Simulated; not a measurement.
## Be started in the widest void in cubic perovskite KTaO3, 41 atoms, charge +2

Level of theory: DFT, PBEsol, PAW, plane waves.

Command:

```sh
dft run in.yaml --threads 7 --pin off --max-ram 13300MiB --runs-dir r --events-out ev --progress --plain
```

The input less its lattice and atoms:

```yaml
crystal:
  symmetry: { detect: false }
kpoints:
  mp_grid: { grid: [1, 1, 1], shift: [0.25, 0.25, 0.25] }
hamiltonian:
  xc: pbesol
total_charge: 2
scf:
  occupations: { method: fermi_dirac, width: 0.01 }
relax:
  f_tol: 0.03
  max_steps: 80
  escape_saddle: false
  adjacent_minimum: "off"
output:
  forces: true
  eigenvalues: true
  populations: true
  charged_corrections: { epsilon: 200 }
```

Start:

```xyz
41
Lattice="7.9709 0.0000 0.0000 0.0000 7.9709 0.0000 0.0000 0.0000 7.9709" Properties=species:S:1:pos:R:3 pbc="T T T"
K     7.9516    0.0186    0.0107
K     7.9476    0.0190    3.9912
K     0.0268    3.9842    0.0093
K     0.0420    3.9820    3.9600
K     4.0064    7.9596    0.0235
K     3.9933    7.9586    4.0135
K     3.9717    3.9559    0.0073
K     3.9774    3.9805    4.0123
Ta    1.9965    1.9801    2.0277
Ta    2.0052    1.9657    5.9976
Ta    1.9622    5.9943    2.0046
Ta    1.9667    6.0065    5.9639
Ta    5.9982    2.0199    2.0075
Ta    5.9820    2.0186    5.9702
Ta    5.9782    5.9979    1.9975
Ta    5.9852    5.9922    5.9661
O     1.9966    2.0384    7.9642
O     2.0000    2.0002    4.0112
O     1.9976    5.9887    0.0464
O     2.0036    5.9855    3.9443
O     6.0389    2.0267    0.0134
O     5.9966    1.9663    3.9711
O     5.9907    5.9604    7.9675
O     5.9968    5.9810    3.9488
O     7.9683    1.9846    1.9740
O     7.9684    2.0026    5.9883
O     0.0013    5.9845    1.9974
O     7.9704    5.9883    5.9518
O     3.9861    1.9987    2.0016
O     3.9811    2.0037    5.9723
O     3.9939    5.9516    2.0169
O     3.9618    5.9721    5.9778
O     1.9661    0.0125    2.0011
O     1.9780    0.0209    5.9710
O     2.0033    3.9595    1.9490
O     1.9766    4.0011    5.9807
O     5.9630    7.9468    1.9681
O     5.9974    7.9472    5.9688
O     5.9429    3.9669    2.0040
O     5.9669    4.0139    5.9594
Be    1.9998    3.9603    4.0043
```

Steps:

```csv
step,energy less the first (eV),largest force component (eV/Å)
start,0.000,4.086
1,-3.130,2.107
2,-3.898,0.763
3,-4.029,0.256
4,-4.042,0.059
5,-4.043,0.045
6,-4.043,0.025
```

A structure on the way, about -3.90 eV from the start:

```
K Ta O Be
1.0
     7.97088    0.00000    0.00000
     0.00000    7.97088    0.00000
     0.00000    0.00000    7.97088
K Ta O Be
8 8 24 1
Direct
  0.98995 0.99942 0.99965
  0.99910 0.00138 0.50134
  0.99801 0.50179 0.00123
  0.96053 0.50057 0.49996
  0.51116 0.00284 0.99773
  0.50165 0.00190 0.50321
  0.50317 0.49880 0.99809
  0.54020 0.50168 0.50091
  0.25189 0.24563 0.24704
  0.25093 0.24374 0.75722
  0.24869 0.75544 0.24510
  0.25025 0.75401 0.75472
  0.75151 0.25320 0.24972
  0.75073 0.25115 0.75128
  0.74858 0.75412 0.25046
  0.75023 0.75221 0.75211
  0.24971 0.25770 0.99985
  0.25037 0.28751 0.50051
  0.25070 0.74363 0.99974
  0.25001 0.71341 0.49929
  0.75036 0.25114 0.99950
  0.75003 0.24679 0.49989
  0.75009 0.74682 0.99940
  0.75059 0.75234 0.49971
  0.00267 0.24918 0.25006
  0.00181 0.25029 0.75013
  0.00300 0.74930 0.25030
  0.00318 0.74987 0.74984
  0.49742 0.24923 0.25054
  0.49756 0.25051 0.74990
  0.49804 0.74947 0.25011
  0.49690 0.74994 0.74996
  0.25005 0.00072 0.25744
  0.24963 0.99986 0.74236
  0.25042 0.50020 0.28726
  0.24960 0.50000 0.71165
  0.74949 0.99915 0.25005
  0.74999 0.99939 0.74929
  0.74935 0.49890 0.24827
  0.75024 0.49992 0.75029
  0.24914 0.49849 0.50176
```

End:

```xyz
41
Lattice="7.9709 0.0000 0.0000 0.0000 7.9709 0.0000 0.0000 0.0000 7.9709" Properties=species:S:1:pos:R:3 pbc="T T T"
K     7.9298    0.0023    0.0024
K     7.9280    0.0037    3.9864
K     7.9279    3.9879    0.0029
K     7.6220    3.9889    3.9867
K     4.0367    0.0031    0.0032
K     4.0374    0.0027    3.9890
K     4.0376    3.9905    0.0031
K     4.3355    3.9913    3.9911
Ta    2.0074    1.9670    1.9678
Ta    2.0017    1.9642    6.0119
Ta    1.9965    6.0109    1.9624
Ta    1.9999    6.0083    6.0051
Ta    5.9942    1.9862    1.9833
Ta    5.9883    1.9833    6.0010
Ta    5.9824    6.0043    1.9844
Ta    5.9869    6.0009    6.0020
O     1.9900    2.0985    0.0020
O     1.9931    2.2627    3.9873
O     1.9922    5.8782    7.9702
O     1.9873    5.7134    3.9849
O     5.9767    1.9816    0.0001
O     5.9750    1.9750    3.9849
O     5.9758    5.9883    7.9704
O     5.9788    5.9975    3.9835
O     0.0149    1.9823    1.9813
O     0.0154    1.9790    5.9865
O     0.0159    5.9877    1.9785
O     0.0149    5.9901    5.9896
O     3.9659    1.9814    1.9804
O     3.9657    1.9845    5.9917
O     3.9666    5.9927    1.9838
O     3.9666    5.9890    5.9888
O     1.9905    0.0029    2.0949
O     1.9918    0.0005    5.8780
O     1.9932    3.9889    2.2640
O     1.9867    3.9854    5.7075
O     5.9768    0.0011    1.9798
O     5.9753    0.0000    5.9883
O     5.9755    3.9861    1.9746
O     5.9783    3.9849    5.9960
Be    1.9906    3.9847    3.9865
```

The run converged.

Time: 24 s of wall time on 7 threads of a Neoverse-V2 processor, on a host shared with other runs; peak host memory 1.1 GiB.

Problem. How much energy did the relaxation gain, and which atom moved most?

Solution. 4.04 eV in 6 steps, from a start with small random displacements (neighbours that lie too close to an added atom are first pushed off) (the gain also holds any tilting of the ideal host); atom 4 (K) moved 0.39 Å, the median atom 0.05 Å (drift of the whole cell removed).

The one k point has no symmetry partners, which can distort the end along one axis.
